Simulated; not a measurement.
**Calculated with an electronic-structure code: NdO, relaxation**

Launch command:

```bash
dft run input.yaml --threads 1 --pin off --max-ram 2560MiB --backend cpu --events-out ev --progress --plain --runs-dir out
```

Input:

```yaml
crystal:
  lattice:
    - [2.58812146, 2.58812146, 0.0]
    - [-2.58812146, 2.58812146, 0.0]
    - [0.0, 0.0, 5.17624292]
  atoms:
    - { symbol: Nd, position: [0.0, 0.0, 0.0], spin: 3.1 }
    - { symbol: Nd, position: [0.5, 0.5, 0.5], spin: 3.1 }
    - { symbol: O, position: [0.0, 0.0, 0.5] }
    - { symbol: O, position: [0.5, 0.5, 0.0] }
kpoints:
  mp_grid: { grid: [5, 5, 4], shift: [0, 0, 0] }
magnetization:
  spin_polarized: true
scf:
  occupations: { method: fermi_dirac }
  max_iter: 80
hamiltonian:
  pseudopotentials: { kind: paw }
  xc: PBE-sol
  hubbard:
    projectors: all-electron-ortho-atomic
    sites: [{ species: Nd, l: f, u_eff: 4.2 }]
basis:
  ecutwfc: 420
output:
  forces: true
  stress: true
  eigenvalues: true
relax:
  max_steps: 40
  cell: {}
```

Origin of the cell: a known structure type with other elements, at an estimated volume, so it need not be a known compound.

Output:

```
Error: YAML parse error: error: line 20 column 7: hamiltonian.xc: unknown variant `PBE-sol`, expected one of `lda`, `lda-pw`, `pw92`, `pbe`, `pbesol`, `rpbe`, `revpbe`, `blyp`, `pbe0`, `revpbe0`, `b3lyp`, `b3lyp5`, `hse06`, `wpbeh`, `hiss`, `lc_wpbe`, `cam_b3lyp`, `hf`, `r2scan`, `r2scanh`, `r2scan0`, `r2scan50`
  --> <input>:20:7
   |
18 | hamiltonian:
19 |   pseudopotentials: { kind: paw }
20 |   xc: PBE-sol
   |       ^ hamiltonian.xc: unknown variant `PBE-sol`, expected one of `lda`, `lda-pw`, `pw92`, `pbe`, `pbesol`, `rpbe`, `revpbe`, `blyp`, `pbe0`, `revpbe0`, `b3lyp`, `b3lyp5`, `hse06`, `wpbeh`, `hiss`, `lc_wpbe`, `cam_b3lyp`, `hf`, `r2scan`, `r2scanh`, `r2scan0`, `r2scan50`
21 |   hubbard:
22 |     projectors: all-electron-ortho-atomic
   |
```

Problem. What went wrong?

Solution. It holds an unknown functional: `hamiltonian.xc` typed as PBE-sol. The program refused the input.

Timing: the run behind this (4 atoms in its input) lasted 0.01 s of wall time on one thread of Arm Neoverse V1. The host was shared, so the time is rough. The program was a development build.
